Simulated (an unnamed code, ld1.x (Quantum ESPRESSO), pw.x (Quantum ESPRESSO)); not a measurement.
**From atom to crystal: PAW potential for cobalt**

* Element: Co (Z = 27)
* Generator: ld1.x (Quantum ESPRESSO) 7.5
* Type: PAW
* Functional: PBEsol
* Relativity: scalar-relativistic
* Frozen core: [Ar]
* Valence charge: 9
* Reference configuration: 3d7 4s2 4p0
* Partial waves: 4s (bound): rcut 1.80, rcutus 2.20 bohr; 4s channel at 1.4 Ry: rcut 1.80, rcutus 2.20 bohr; 4p (bound, empty): rcut 3.25, rcutus 3.75 bohr; 4p channel at 0.25 Ry: rcut 3.25, rcutus 3.75 bohr; 3d (bound): rcut 1.35, rcutus 1.80 bohr; 3d channel at 1.95 Ry: rcut 1.35, rcutus 1.80 bohr
* Local potential: all-electron potential smoothed inside 2.70 bohr (lloc = -1)
* Core correction: Bessel-smoothed model core inside 1.80 bohr
* Augmentation charge: PSQ, inside the norm-conserving radii

Crystal test: diamond Co in pw.x 7.5, no spin, 9³ k-points, Fermi–Dirac smearing 0.01 Ry, cutoffs 70/560 Ry. The reference is all-electron LAPW (unnamed code) with the same functional, mesh and smearing; V0 and B0 come from Birch–Murnaghan fits to the pressures at five volumes. Errors are pseudo minus all-electron; Δ is the rms difference of the E(V) curves that follow from these fits, minima aligned, over ±6 % about the mean V0. Mesh and smearing are coarse, so the numbers serve the comparison and aren't converged zero-temperature values; the lattice is a test structure that the element need not adopt. Spin polarisation and strong correlation are left out, which matters for this element.

All-electron: a0 = 4.852 Å (V0 = 14.27 Å³/atom), B0 = 147.7 GPa.

How far does the potential miss the all-electron equation of state?

mean pressure error (GPa): +10.13. The pressure does not cross zero within the volumes sampled, so no fit is given. The largest radius (3.75 bohr) exceeds half the bond length (1.99 bohr), so the spheres overlap, which is one possible source of error among others. This is a poor potential for the solid.

```csv
V (Å³/atom),P all-electron (GPa),P pseudo (GPa)
13.575,8.34,21.76
13.933,3.79,15.33
14.290,-0.16,9.75
14.647,-3.58,4.91
15.005,-6.56,0.70
```

At the middle volume, how do free energy and pressure move when the wave cutoff is lowered (ecutrho held at 560 Ry)?

```json
{"cutoff (Ry)": "32", "shift of F (meV/atom)": "+105.2", "shift of P (GPa)": "-5.76"}
{"cutoff (Ry)": "42", "shift of F (meV/atom)": "+48.9", "shift of P (GPa)": "-1.25"}
{"cutoff (Ry)": "56", "shift of F (meV/atom)": "+3.4", "shift of P (GPa)": "+0.01"}
```

Input at the middle volume:

```
&control
  calculation='scf', prefix='x', pseudo_dir='./', outdir='./tmp', tstress=.true., disk_io='none'
/
&system
  ibrav=0, nat=2, ntyp=1, ecutwfc=70, ecutrho=560, nbnd=17,
  occupations='smearing', smearing='fd', degauss=0.01
/
&electrons
  conv_thr=1e-09, mixing_beta=0.4, electron_maxstep=70
/
ATOMIC_SPECIES
Co 1.0 Co.UPF
CELL_PARAMETERS angstrom
  0.00000000 2.42667012 2.42667012
  2.42667012 0.00000000 2.42667012
  2.42667012 2.42667012 0.00000000
ATOMIC_POSITIONS crystal
Co 0.0000 0.0000 0.0000
Co 0.2500 0.2500 0.2500
K_POINTS automatic
9 9 9 0 0 0
```

```bash
pw.x < Co.scf.in > Co.scf.out
```

Lines of the output:

```
Message from routine setup:
     using ibrav=0 with symmetry is DISCOURAGED, use correct ibrav instead
     lattice parameter (alat)  =       6.4852  a.u.
     unit-cell volume          =     192.8674 (a.u.)^3
     number of electrons       =        18.00
     number of Kohn-Sham states=           17
     kinetic-energy cutoff     =      70.0000  Ry
     charge density cutoff     =     560.0000  Ry
     scf convergence threshold =      1.0E-09
     Exchange-correlation= SLA  PW   PSX  PSC
     number of k points=    35  Fermi-Dirac smearing, width (Ry)=  0.0100
     iteration #  1     ecut=    70.00 Ry     beta= 0.40
     total energy              =    -318.95739635 Ry
     estimated scf accuracy    <       0.08300500 Ry
     iteration #  2     ecut=    70.00 Ry     beta= 0.40
     total energy              =    -318.97102341 Ry
     estimated scf accuracy    <       0.05607891 Ry
     iteration #  3     ecut=    70.00 Ry     beta= 0.40
     total energy              =    -318.97579703 Ry
     estimated scf accuracy    <       0.00705447 Ry
     iteration #  4     ecut=    70.00 Ry     beta= 0.40
     total energy              =    -318.97626718 Ry
     estimated scf accuracy    <       0.00020452 Ry
     iteration #  5     ecut=    70.00 Ry     beta= 0.40
     total energy              =    -318.97637840 Ry
     estimated scf accuracy    <       0.00002298 Ry
     iteration #  6     ecut=    70.00 Ry     beta= 0.40
     total energy              =    -318.97635454 Ry
     estimated scf accuracy    <       0.00010221 Ry
     iteration #  7     ecut=    70.00 Ry     beta= 0.40
     total energy              =    -318.97637019 Ry
     estimated scf accuracy    <       0.00000096 Ry
     iteration #  8     ecut=    70.00 Ry     beta= 0.40
     total energy              =    -318.97637038 Ry
     estimated scf accuracy    <       0.00000075 Ry
     iteration #  9     ecut=    70.00 Ry     beta= 0.40
     total energy              =    -318.97637018 Ry
     estimated scf accuracy    <       0.00000088 Ry
     iteration # 10     ecut=    70.00 Ry     beta= 0.40
     total energy              =    -318.97637031 Ry
     estimated scf accuracy    <       0.00000027 Ry
     iteration # 11     ecut=    70.00 Ry     beta= 0.40
     total energy              =    -318.97637016 Ry
     estimated scf accuracy    <       0.00000059 Ry
     iteration # 12     ecut=    70.00 Ry     beta= 0.40
     total energy              =    -318.97637021 Ry
     estimated scf accuracy    <       0.00000005 Ry
     iteration # 13     ecut=    70.00 Ry     beta= 0.40
     total energy              =    -318.97637020 Ry
     estimated scf accuracy    <       0.00000012 Ry
     iteration # 14     ecut=    70.00 Ry     beta= 0.40
     total energy              =    -318.97637019 Ry
     estimated scf accuracy    <       0.00000004 Ry
     iteration # 15     ecut=    70.00 Ry     beta= 0.40
     total energy              =    -318.97637019 Ry
     estimated scf accuracy    <          2.5E-09 Ry
     iteration # 16     ecut=    70.00 Ry     beta= 0.40
     total energy              =    -318.97637019 Ry
     estimated scf accuracy    <          1.5E-09 Ry
     iteration # 17     ecut=    70.00 Ry     beta= 0.40
     the Fermi energy is     9.4952 ev
!    total energy              =    -318.97637019 Ry
     estimated scf accuracy    <          3.9E-10 Ry
     smearing contrib. (-TS)   =      -0.01659043 Ry
     convergence has been achieved in  17 iterations
          total   stress  (Ry/bohr**3)                   (kbar)     P=       97.55
     Message from routine punch:
     Nothing written, as per user request (disk_io='none')
```

The run at the middle volume (35 k-points, 17 iterations) took about 28 s on one core of a shared host (Intel(R) Xeon(R) 6975P-C, 192 threads, 378 GiB, load 87).
